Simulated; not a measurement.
# PO2: forces and stress of a distorted cell

This is generated PO2 built from a rock-salt lattice with a pair of atoms on one site and then distorted, one atom being moved towards a neighbour.

PBE, LAPW, all electrons, scalar-relativistic, point nuclei. 3×3×3 Γ-centred k-points (coarse, not zone-converged), Fermi–Dirac occupations at kT = 0.15 eV. For a metal, stress, forces and moments on so few k-points can be far from the converged ones. No spin polarisation. The cell's electron count is odd, so a run with spin could end lower. Atoms are numbered as listed.

```xyz
3
Lattice="-2.5948 -0.0020 2.4917 -0.0233 2.4021 2.4664 -2.6701 2.5028 -0.0774" Properties=species:S:1:pos:R:3 pbc="T T T"
P    -1.3121    0.2373    1.1132
O    -3.5725    1.6556    3.2850
O    -4.3042    3.1588    4.0764
```

Forces in eV/Å:
```
P1   -0.183 -0.880 -1.091
O2    1.553  2.755  0.218
O3   -1.370 -1.875  0.873
```

Stress (GPa; xx, yy, zz, yz, xz, xy; compression positive): 13.76, 57.49, 20.59, 17.70, 7.56, -7.22.

```
All-electron E − TS, for this scheme : -13398.908 eV
Pressure                             : 30.62 GPa
Largest force                        : 3.170 eV/Å
```

**Question.** Repeat with LDA (PW92).

**Answer.** Beside PBE, the pressure drops by 10.45 GPa to 20.17 GPa, and the forces move by 0.235 eV/Å (r.m.s. over the atoms).

| atom | Fx (eV/Å) | Fy (eV/Å) | Fz (eV/Å) |
| --- | --- | --- | --- |
| P1 | -0.133 | -0.636 | -1.163 |
| O2 | 1.426 | 2.488 | 0.282 |
| O3 | -1.293 | -1.852 | 0.881 |
